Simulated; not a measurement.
# CuBiS2: the cost of one run

Computed with an electronic-structure code (DFT PBE+D3(BJ), scalar-relativistic, plane waves, PAW, unless a step's input says otherwise).

1 further run of the same task is left out (set aside as unsound or not needed).

### 1 Starting point

The structure is orthorhombic, space group Pnma (No. 62). The conventional cell has a = 6.141 Å, b = 3.919 Å, c = 14.524 Å, α = 90.00°, β = 90.00°, γ = 90.00°. Around Cu (site symmetry m) lie 4 S at 2.24 to 2.36 Å. Bi (site symmetry m) has 3 S at 2.61 to 2.68 Å as nearest neighbours. Around S (site symmetry m) lie 2 Cu at 2.29 Å and 1 Bi at 2.61 Å. S (site symmetry m) is surrounded by 2 Cu at 2.24 to 2.36 Å and 2 Bi at 2.68 Å.

Structure file:

```xyz
16
Lattice="6.1413 0.0000 0.0000 0.0000 3.9191 0.0000 0.0000 0.0000 14.5240" Properties=species:S:1:pos:R:3 pbc="T T T"
Cu    4.5814    2.9393    2.4996
Cu    4.6305    0.9798    9.7616
Cu    1.5108    2.9393    4.7624
Cu    1.5599    0.9798   12.0244
Bi    1.4236    0.9798    0.9266
Bi    1.6471    2.9393    8.1886
Bi    4.4942    0.9798    6.3354
Bi    4.7177    2.9393   13.5974
S     3.9734    0.9798    1.4814
S     5.2385    2.9393    8.7434
S     0.9028    0.9798    5.7806
S     2.1679    2.9393   13.0426
S     0.7922    2.9393    2.6434
S     2.2784    0.9798    9.9054
S     3.8629    2.9393    4.6186
S     5.3491    0.9798   11.8806
```

The structure comes from the Crystallography Open Database.

### 2 A change within the space group

Against the listed cell: strain xx, yy, zz, yz, xz, xy = +7.9, -3.7, +1.5, +0.0, +0.0, +0.0 %; atoms moved by 0.25 Å root mean square, at most 0.36 Å.

Input file input.yaml:

```yaml
crystal:
  lattice:
    - [6.62707683, 0.0, 0.0]
    - [0.0, 3.773662199, 0.0]
    - [0.0, 0.0, 14.7462172]
  atoms:
    - { symbol: Cu, position: [0.7556635406, 0.75, 0.1690211835] }
    - { symbol: Cu, position: [0.7443364594, 0.25, 0.6690211835] }
    - { symbol: Cu, position: [0.2556635406, 0.75, 0.3309788165] }
    - { symbol: Cu, position: [0.2443364594, 0.25, 0.8309788165] }
    - { symbol: Bi, position: [0.2844415484, 0.25, 0.0702772487] }
    - { symbol: Bi, position: [0.2155584516, 0.75, 0.5702772487] }
    - { symbol: Bi, position: [0.7844415484, 0.25, 0.4297227513] }
    - { symbol: Bi, position: [0.7155584516, 0.75, 0.9297227513] }
    - { symbol: S, position: [0.6438715185, 0.25, 0.1059831391] }
    - { symbol: S, position: [0.8561284815, 0.75, 0.6059831391] }
    - { symbol: S, position: [0.1438715185, 0.25, 0.3940168609] }
    - { symbol: S, position: [0.3561284815, 0.75, 0.8940168609] }
    - { symbol: S, position: [0.0929020674, 0.75, 0.2012602031] }
    - { symbol: S, position: [0.4070979326, 0.25, 0.7012602031] }
    - { symbol: S, position: [0.5929020674, 0.75, 0.2987397969] }
    - { symbol: S, position: [0.9070979326, 0.25, 0.7987397969] }
basis:
  ecutwfc: 420
kpoints:
  mp_grid: { grid: [6, 10, 4] }
hamiltonian:
  xc: pbe
  dispersion: d3bj
scf:
  occupations: { method: gaussian, width: 0.05 }
output:
  forces: true
  stress: true
  eigenvalues: true
  write_density: true
  write_potential: true
  elf: true
  volumetric_format: npy
```

Run with:

```console
$ dft run input.yaml --threads 4 --pin off --max-ram 7168MiB --backend cpu --events-out ev --progress --plain --runs-dir out
```

What time and memory should one allow on 4 threads of Arm Neoverse N1, shared host?

About 2.2 min, with a peak of 2.4 GiB.
